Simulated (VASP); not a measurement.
# ZnS (P6_3mc) in VASP: notebook

ZnS is run at these levels: r2SCAN; tasks: single point, relaxation of cell and atoms.

All numbers are computed with VASP 6.6.1; they aren't measurements. Logs are shortened: lines on timing, memory, paths and dates and some standing lists are left out, and cuts for length are marked.

**The experiment to reproduce.**

From a printed reference work, monograph, for a bulk crystal of ZnS at 4 K: band gap 3.911 eV (direct).

The runs below are set against these values where they give the same quantity.

### Step 1. The cell of the first run

It takes space group P6_3mc (No. 186, hexagonal). Conventional cell: a = 3.807 Å, b = 3.807 Å, c = 6.246 Å, α = 90.00°, β = 90.00°, γ = 120.00°. Zn (site symmetry 3m) has 4 S at 2.33 to 2.34 Å within 3.1 Å. Within 3.1 Å of S (site symmetry 3m) lie 4 Zn at 2.33 to 2.34 Å.

### Step 2. Single point, r2SCAN

POSCAR reads:

```
ZnS
1.0
    3.8067217484      0.0000000000      0.0000000000
   -1.9033608742      3.2967177392      0.0000000000
    0.0000000000      0.0000000000      6.2457351519
Zn S
2 2
Direct
    0.3333333333      0.6666666667      0.0053880718
    0.6666666667      0.3333333333      0.5053880718
    0.3333333333      0.6666666667      0.3796119282
    0.6666666667      0.3333333333      0.8796119282
```

INCAR.step1 reads:

```
SYSTEM = ZnS
PREC = Accurate
ENCUT = 520
ISMEAR = 0
SIGMA = 0.02
LREAL = .FALSE.
LASPH = .TRUE.
NELM = 60
NBANDS = 26
GGA = PE
ALGO = Normal
EDIFF = 1E-4
LWAVE = .TRUE.
LCHARG = .FALSE.
```

INCAR.step2 reads:

```
SYSTEM = ZnS
PREC = Accurate
ENCUT = 520
EDIFF = 1E-7
ISMEAR = 0
SIGMA = 0.02
LREAL = .FALSE.
LASPH = .TRUE.
NELM = 60
ALGO = Normal
ISIF = 2
LWAVE = .FALSE.
LCHARG = .FALSE.
METAGGA = R2SCAN
LMIXTAU = .TRUE.
NBANDS = 26
ISTART = 1
```

KPOINTS reads:

```
Automatic mesh
0
G
  6 6 4
  0 0 0
```

Potentials or basis: VASP PAW PBE potentials, release 64 (Zn, S).

Launch:

```sh
cat potpaw_PBE.64/Zn/POTCAR potpaw_PBE.64/S/POTCAR > POTCAR
cp INCAR.step1 INCAR
mpirun -np 1 vasp_std > vasp.out
cp INCAR.step2 INCAR
mpirun -np 1 vasp_std > vasp.out
```

OUTCAR:

```text
SYSTEM = ZnS
   PREC = Accurate
   ENCUT = 520
   EDIFF = 1E-7
   ISMEAR = 0
   LREAL = .FALSE.
   LASPH = .TRUE.
   NELM = 60
   ISIF = 2
   METAGGA = R2SCAN
   ISTART = 1

 ion  position               nearest neighbor table
   1  0.333  0.667  0.005-   4 2.33   4 2.33   4 2.33   3 2.34
   2  0.667  0.333  0.505-   3 2.33   3 2.33   3 2.33   4 2.34
   3  0.333  0.667  0.380-   2 2.33   2 2.33   2 2.33   1 2.34
   4  0.667  0.333  0.880-   1 2.33   1 2.33   1 2.33   2 2.34

  LATTYP: Found a hexagonal cell.
 ALAT       =     3.8067217484
 C/A-ratio  =     1.6407122886

  Lattice vectors:

 A1 = (   3.8067217484,   0.0000000000,   0.0000000000)
 A2 = (  -1.9033608742,   3.2967177392,   0.0000000000)
 A3 = (   0.0000000000,   0.0000000000,   6.2457351519)

Analysis of symmetry for initial positions (statically):
=====================================================================
 Subroutine PRICEL returns:
 Original cell was already a primitive cell.

 Routine SETGRP: Setting up the symmetry group for a
 hexagonal supercell.

 Subroutine GETGRP returns: Found 12 space group operations
 (whereof  6 operations were pure point group operations)
 out of a pool of 24 trial point group operations.

The static configuration has the point symmetry C_3v.
 The point group associated with its full space group is C_6v.

Analysis of symmetry for dynamics (positions and initial velocities):
=====================================================================
 Subroutine PRICEL returns:
 Original cell was already a primitive cell.

 Routine SETGRP: Setting up the symmetry group for a
 hexagonal supercell.

 Subroutine GETGRP returns: Found 12 space group operations
 (whereof  6 operations were pure point group operations)
 out of a pool of 24 trial point group operations.

The dynamic configuration has the point symmetry C_3v.
 The point group associated with its full space group is C_6v.

 Subroutine INISYM returns: Found 12 space group operations
 (whereof  6 operations are pure point group operations),
 and found     1 'primitive' translations

----------------------------------------------------------------------------------------

                                     Primitive cell

  volume of cell :      78.3820

  direct lattice vectors                    reciprocal lattice vectors
     3.806721748  0.000000000  0.000000000     0.262693222  0.151666002  0.000000000
    -1.903360874  3.296717739  0.000000000     0.000000000  0.303332004  0.000000000
     0.000000000  0.000000000  6.245735152     0.000000000  0.000000000  0.160109255

  length of vectors
     3.806721748  3.806721748  6.245735152     0.303332004  0.303332004  0.160109255

  position of ions in fractional coordinates (direct lattice)
     0.333333333  0.666666667  0.005388072
     0.666666667  0.333333333  0.505388072
     0.333333333  0.666666667  0.379611928
     0.666666667  0.333333333  0.879611928

  ion indices of the primitive-cell ions
   primitive index   ion index
                 1           1
                 2           2
                 3           3
                 4           4

----------------------------------------------------------------------------------------

 KPOINTS: Automatic mesh

Automatic generation of k-mesh.
 Grid dimensions read from file:
 generate k-points for:    6    6    4

 Generating k-lattice:

  Cartesian coordinates                     Fractional coordinates (reciprocal lattice)
     0.043782204  0.025277667  0.000000000     0.166666667  0.000000000  0.000000000
     0.000000000  0.050555334  0.000000000     0.000000000  0.166666667  0.000000000
     0.000000000  0.000000000  0.040027314     0.000000000  0.000000000  0.250000000

  Length of vectors
     0.050555334  0.050555334  0.040027314

  Shift w.r.t. Gamma in fractional coordinates (k-lattice)
     0.000000000  0.000000000  0.000000000

 Subroutine IBZKPT returns following result:
 ===========================================

 Found     21 irreducible k-points:

 Following reciprocal coordinates:
            Coordinates               Weight
  0.000000  0.000000  0.000000      1.000000
  0.166667  0.000000  0.000000      6.000000
  0.333333  0.000000  0.000000      6.000000
  0.500000  0.000000  0.000000      3.000000
  0.166667  0.166667  0.000000      6.000000
  0.333333  0.166667  0.000000     12.000000
[... 13 lines left out ...]
  0.333333  0.166667  0.500000     12.000000
  0.333333  0.333333  0.500000      2.000000
   k-points           NKPTS =     21   k-points in BZ     NKDIM =     21   number of bands    NBANDS=     26
   number of dos      NEDOS =    301   number of ions     NIONS =      4
   total plane-waves  NPLWV =  37632
   dimension x,y,z NGX =    28 NGY =   28 NGZ =   48
   dimension x,y,z NGXF=    56 NGYF=   56 NGZF=   96
   ions per type =               2   2
   NGX,Y,Z   is equivalent  to a cutoff of  12.23, 12.23, 12.78 a.u.
   NGXF,Y,Z  is equivalent  to a cutoff of  24.46, 24.46, 25.55 a.u.
 SYSTEM =  ZnS
   PREC   = accura    normal or accurate (medium, high low for compatibility)
   ISTART =      1    job   : 0-new  1-cont  2-samecut
   ICHARG =      0    charge: 1-file 2-atom 10-const
   ISPIN  =      1    spin polarized calculation?
   LNONCOLLINEAR =      F non collinear calculations
   LSORBIT =      F    spin-orbit coupling
   LASPH  =      T    aspherical Exc in radial PAW
   ENCUT  =  520.0 eV  38.22 Ry    6.18 a.u.   7.08  7.08 11.61*2*pi/ulx,y,z
   NELM   =     60;   NELMIN=  2; NELMDL=  0     # of ELM steps
   EDIFF  = 0.1E-06   stopping-criterion for ELM
   LREAL  =      F    real-space projection
   EDIFFG = 0.1E-05   stopping-criterion for IOM
   NSW    =      0    number of steps for IOM
   IBRION =     -1    ionic relax: 0-MD 1-quasi-New 2-CG
   NFREE  =      0    steps in history (QN), initial steepest desc. (CG)
   ISIF   =      2    stress and relaxation
   ISYM   =      2    0-nonsym 1-usesym 2-fastsym
   POTIM  = 0.5000    time-step for ionic-motion
   TEBEG  =    0.0;   TEEND  =   0.0 temperature during run
   PSTRESS=    0.0 pullay stress
   NELECT =      36.0000    total number of electrons
   NUPDOWN=      -1.0000    fix difference up-down
   EMIN   =  10.00;   EMAX   =-10.00  energy-range for DOS
   EFERMI =   0.00;   METHOD = LEGACY
   ISMEAR =     0;   SIGMA  =   0.02  broadening in eV -4-tet -1-fermi 0-gaus
   EFERMI_NEDOS =   21; number of points for ismear=-14 and -15
   IALGO  =     38    algorithm
   IMIX   =      4    mixing-type and parameters
     AMIX     =   0.40;   BMIX     =  1.00
     AMIX_MAG =   1.60;   BMIX_MAG =  1.00
  volume/ion in A,a.u.               =      19.60       132.24
  Fermi-wavevector in a.u.,A,eV,Ry     =   1.263097  2.386908 21.706940  1.595415
  Thomas-Fermi vector in A             =   2.396472
   LORBIT       =      0    0 simple, 1 ext, 2 COOP (PROOUT), +10 PAW based schemes
   METAGGA = R2SCAN    functional components
   LHFCALC =     F    Hartree Fock is set to
   AEXX    =    0.0000 exact exchange contribution
   IVDW    =     0    specifies the selected vdW correction
   LEPSILON=     F    determine dielectric tensor
   LRPA    =     F    only Hartree local field effects (RPA)
 non-spin polarized calculation
 Gauss-broadening in eV      SIGMA  =   0.02
  energy-cutoff  :      520.00
  volume of cell :       78.38
 maximum number of plane-waves:      2130
   NGX = 15   NGY = 15   NGZ = 23

 number of electron      35.9999993 magnetization

 Free energy of the ion-electron system (eV)
  ---------------------------------------------------
  ext. energy  EPLUGINS =         0.00000000
  ---------------------------------------------------
  free energy    TOTEN  =       -37.72120959 eV

  energy without entropy =      -37.72120959  energy(sigma->0) =      -37.72120959

 E-fermi :   2.0274     XC(G=0): -10.3107

 val. band max:        1.9151561058   @ k =   0.0000   0.0000   0.0000
 cond. band min:       4.7004361426   @ k =   0.0000   0.0000   0.0000
 fundamental gap:      2.7852800368
 Fermi energy:         2.0274431828

 k-point     1 :       0.0000    0.0000    0.0000
  band No.  band energies     occupation
      1     -11.8348      2.00000
      2     -10.8746      2.00000
      3      -4.6191      2.00000
      4      -4.6041      2.00000
      5      -4.6040      2.00000
      6      -4.5128      2.00000
[... 18 lines left out ...]
     25      10.1533      0.00000
     26      11.7778      0.00000

 k-point     2 :       0.1667    0.0000    0.0000
  band No.  band energies     occupation
      1     -11.6467      2.00000
      2     -10.7727      2.00000
      3      -4.6149      2.00000
      4      -4.5795      2.00000
      5      -4.5677      2.00000
      6      -4.4863      2.00000
[... 18 lines left out ...]
     25      10.6615      0.00000
     26      11.0008      0.00000

 k-point     3 :       0.3333    0.0000    0.0000
  band No.  band energies     occupation
      1     -11.1959      2.00000
      2     -10.5906      2.00000
      3      -4.5979      2.00000
      4      -4.5101      2.00000
      5      -4.5095      2.00000
      6      -4.3543      2.00000
[... 18 lines left out ...]
     25      11.1269      0.00000
     26      12.3312      0.00000

 k-point     4 :       0.5000    0.0000    0.0000
  band No.  band energies     occupation
      1     -10.8852      2.00000
      2     -10.5530      2.00000
      3      -4.5825      2.00000
      4      -4.4898      2.00000
      5      -4.3480      2.00000
      6      -4.3291      2.00000
[... 18 lines left out ...]
     25      11.5317      0.00000
     26      14.1508      0.00000
[... 409 lines left out ...]
      1     -10.9909      2.00000
      2     -10.9909      2.00000
      3      -4.5779      2.00000
      4      -4.5779      2.00000
      5      -4.4701      2.00000
      6      -4.4701      2.00000
[... 18 lines left out ...]
     25      10.8550      0.00000
     26      10.8550      0.00000

 k-point    20 :       0.3333    0.1667    0.5000
  band No.  band energies     occupation
      1     -10.7148      2.00000
      2     -10.7148      2.00000
      3      -4.5343      2.00000
      4      -4.5343      2.00000
      5      -4.4002      2.00000
      6      -4.4002      2.00000
[... 18 lines left out ...]
     25      11.6279      0.00000
     26      11.6279      0.00000

 k-point    21 :       0.3333    0.3333    0.5000
  band No.  band energies     occupation
      1     -10.6201      2.00000
      2     -10.6201      2.00000
      3      -4.4602      2.00000
      4      -4.4602      2.00000
      5      -4.4278      2.00000
      6      -4.4278      2.00000
[... 18 lines left out ...]
     25      12.1590      0.00000
     26      12.1590      0.00000

------------------------ aborting loop because EDIFF is reached ----------------------------------------

  FORCE on cell =-STRESS in cart. coord.  units (eV):
  Direction    XX          YY          ZZ          XY          YZ          ZX
  --------------------------------------------------------------------------------------
  -------------------------------------------------------------------------------------
  Total        0.0159549      0.0159549     -0.0026275      0.0000000      0.0000000      0.0000000
  in kB        0.3261281      0.3261281     -0.0537068      0.0000000      0.0000000      0.0000000
  external PRESSURE =       0.1995165 kB  Pullay stress =       0.0000000 kB

 VOLUME and BASIS-vectors are now :
 -----------------------------------------------------------------------------
  energy-cutoff  :      520.00
  volume of cell :       78.38
      direct lattice vectors                 reciprocal lattice vectors
     3.806721748  0.000000000  0.000000000     0.262693222  0.151666002  0.000000000
    -1.903360874  3.296717739  0.000000000     0.000000000  0.303332004  0.000000000
     0.000000000  0.000000000  6.245735152     0.000000000  0.000000000  0.160109255

 POSITION                                       TOTAL-FORCE (eV/Angst)
 -----------------------------------------------------------------------------------
     -0.00000      2.19781      0.03365         0.000000      0.000000      0.002742
      1.90336      1.09891      3.15652        -0.000000     -0.000000      0.002742
     -0.00000      2.19781      2.37096         0.000000      0.000000     -0.002742
      1.90336      1.09891      5.49382         0.000000      0.000000     -0.002742
 -----------------------------------------------------------------------------------
    total drift:                               -0.000000      0.000000      0.013415

  FREE ENERGIE OF THE ION-ELECTRON SYSTEM (eV)
  ---------------------------------------------------
  free  energy   TOTEN  =       -37.7212095870 eV

  energy  without entropy=      -37.7212095870  energy(sigma->0) =      -37.72120959
```

It took 2.2 min on 1 thread of Intel Xeon Platinum 8259CL at 2.50GHz (Skylake/Cascade Lake), shared host; peak memory 0.21 GiB.

What came out:

| Property | Result |
| --- | --- |
| Free energy | -37.7212 eV |
| Pressure | 0.0 GPa |
| Band gap on the k mesh | 2.79 eV |

Forces on the atoms (eV/Å):
```
Zn   0.000  0.000  0.003
Zn   0.000  0.000  0.003
S    0.000  0.000 -0.003
S    0.000  0.000 -0.003
```

Caveat: the PAW data sets were made with another functional, which shifts forces and pressure a little.

### Step 3. Single point, r2SCAN

POSCAR is that of step 2.

INCAR.step1, as its differences from that of step 2:

```diff
@@ -4,3 +4,3 @@
 ISMEAR = 0
-SIGMA = 0.02
+SIGMA = 0.05
 LREAL = .FALSE.
```

INCAR.step2 reads:

```
SYSTEM = ZnS
PREC = Accurate
ENCUT = 520
EDIFF = 1E-6
ISMEAR = 0
SIGMA = 0.05
LREAL = .FALSE.
LASPH = .TRUE.
NELM = 60
ALGO = Normal
ISIF = 2
LWAVE = .FALSE.
LCHARG = .TRUE.
METAGGA = R2SCAN
LMIXTAU = .TRUE.
LELF = .TRUE.
LVHAR = .TRUE.
NBANDS = 26
ISTART = 1
```

KPOINTS reads:

```
regular mesh
0
G
  6 6 4
  0 0 0
```

Potentials or basis: VASP PAW PBE potentials, release 64 (Zn, S).

Launch:

```sh
cat potpaw_PBE.64/Zn/POTCAR potpaw_PBE.64/S/POTCAR > POTCAR
cp INCAR.step1 INCAR
mpirun -np 1 vasp_std > vasp.out
cp INCAR.step2 INCAR
mpirun -np 1 vasp_std > vasp.out
```

Run time: 2.1 min. Hardware: 1 thread of Intel Xeon Platinum 8259CL at 2.50GHz (Skylake/Cascade Lake), shared host; peak memory 0.21 GiB.

Results (log left out):

* Free energy: -37.7212 eV
* Pressure: 0.0 GPa
* Band gap on the k mesh: 2.79 eV

Forces on the atoms (eV/Å):
```
Zn   0.000  0.000  0.003
Zn   0.000  0.000  0.003
S    0.000  0.000 -0.003
S    0.000  0.000 -0.003
```

Levels at points of the mesh, in eV from the valence-band top:
```tsv
k point	band 14	band 15	band 16	band 17	band 18	band 19	band 20	band 21	band 22	band 23
(0.00, 0.00, 0.00)	-0.92	-0.92	-0.09	0.00	0.00	2.79	3.62	6.80	6.80	7.07
(0.50, 0.00, 0.00)	-4.18	-3.35	-2.31	-1.73	-0.91	4.04	4.78	5.45	7.37	7.99
(0.00, 0.00, 0.50)	-2.90	-0.48	-0.48	-0.48	-0.48	4.11	4.11	7.26	7.26	7.26
(0.50, 0.00, 0.50)	-4.96	-1.68	-1.68	-1.66	-1.66	3.96	3.96	5.66	5.66	9.38
```

Caveat: the PAW data sets were made with another functional, which shifts forces and pressure a little.

### Step 4. Relaxation of cell and atoms, r2SCAN

POSCAR reads:

```
ZnS
1.0
    3.8109987816      0.0000000000      0.0000000000
   -1.9054993908      3.3004217586      0.0000000000
    0.0000000000      0.0000000000      6.2340000000
Zn S
2 2
Direct
    0.3333333333      0.6666666667      0.0000000000
    0.6666666667      0.3333333333      0.5000000000
    0.3333333333      0.6666666667      0.3850000000
    0.6666666667      0.3333333333      0.8850000000
```

INCAR.step1 reads:

```
SYSTEM = ZnS
PREC = Accurate
ENCUT = 600
ISMEAR = 0
SIGMA = 0.02
LREAL = .False.
LASPH = .True.
NELM = 80
GGA = PE
ALGO = Normal
EDIFF = 1E-4
LWAVE = .True.
LCHARG = .False.
```

INCAR.step2 reads:

```
SYSTEM = ZnS
PREC = Accurate
ENCUT = 600
EDIFF = 1E-7
ISMEAR = 0
SIGMA = 0.02
LREAL = .False.
LASPH = .True.
NELM = 80
ALGO = Normal
ISIF = 3
LWAVE = .False.
LCHARG = .False.
METAGGA = R2SCAN
LMIXTAU = .True.
IBRION = 2
NSW = 100
EDIFFG = -0.005
ISTART = 1
```

KPOINTS reads:

```
regular mesh
0
Gamma
  6 6 4
  0 0 0
```

Launch:

```sh
cat potpaw_PBE.64/Zn/POTCAR potpaw_PBE.64/S/POTCAR > POTCAR
cp INCAR.step1 INCAR
mpirun -np 1 vasp_std > vasp.out
cp INCAR.step2 INCAR
mpirun -np 1 vasp_std > vasp.out
```

Run time: 25 min. Hardware: 1 thread of Intel Xeon Platinum 8259CL at 2.50GHz (Skylake/Cascade Lake), shared host; peak memory 0.24 GiB.

It converged, with:

| Property | Result |
| --- | --- |
| Free energy | -37.7232 eV |
| Relaxed volume | 19.60 Å³/atom |
| Relaxed cell | a = 3.807 Å, b = 3.807 Å, c = 6.244 Å, α = 90.00°, β = 90.00°, γ = 120.00° |
| Space group after relaxing (to 0.1 Å) | P6_3mc (No. 186) |
| Energy gained by relaxing | 5.5 meV/atom |
| Ionic steps | 10 |
| Pressure after relaxing | 0.0 GPa |
| Band gap on the k mesh | 2.79 eV |

Forces on the atoms (eV/Å):
```
Zn   0.000  0.000 -0.003
Zn   0.000  0.000 -0.003
S    0.000  0.000  0.003
S    0.000  0.000  0.003
```

The path:
```tsv
step	energy change (eV)	largest force (eV/Å)	pressure (GPa)	volume (Å³)
1	0.0000	0.3187	0.14	78.41
2	-0.0157	0.1165	-0.18	78.61
3	-0.0161	0.0749	-0.22	78.64
4	-0.0198	0.0354	0.06	78.36
5	-0.0211	0.0064	0.25	78.16
6	-0.0206	0.0538	0.61	77.77
7	-0.0214	0.0141	0.37	78.03
8	-0.0217	0.0025	-0.19	78.57
9	-0.0220	0.0045	0.07	78.32
10	-0.0220	0.0027	0.00	78.38
```

Final structure:
```yaml
crystal:
  lattice:
    - [3.80718, 0.00000, 0.00000]
    - [-1.90359, 3.29711, 0.00000]
    - [0.00000, 0.00000, 6.24442]
  atoms:
    - { symbol: Zn, position: [0.33333, 0.66667, 0.00536] }
    - { symbol: Zn, position: [0.66667, 0.33333, 0.50536] }
    - { symbol: S, position: [0.33333, 0.66667, 0.37964] }
    - { symbol: S, position: [0.66667, 0.33333, 0.87964] }
```

Levels at points of the mesh, in eV from the valence-band top:
| k point | band 14 | band 15 | band 16 | band 17 | band 18 | band 19 | band 20 | band 21 | band 22 |
| --- | --- | --- | --- | --- | --- | --- | --- | --- | --- |
| (0.00, 0.00, 0.00) | -0.92 | -0.92 | -0.08 | 0.00 | 0.00 | 2.79 | 3.62 | 6.80 | 6.80 |
| (0.50, 0.00, 0.00) | -4.18 | -3.35 | -2.31 | -1.73 | -0.91 | 4.04 | 4.78 | 5.45 | 7.37 |
| (0.00, 0.00, 0.50) | -2.90 | -0.48 | -0.48 | -0.48 | -0.48 | 4.11 | 4.11 | 7.26 | 7.26 |
| (0.50, 0.00, 0.50) | -4.96 | -1.68 | -1.68 | -1.66 | -1.66 | 3.96 | 3.96 | 5.66 | 5.66 |

Caveat: the PAW data sets were made with another functional, which shifts forces and pressure a little.

[end of part 1 of 2]
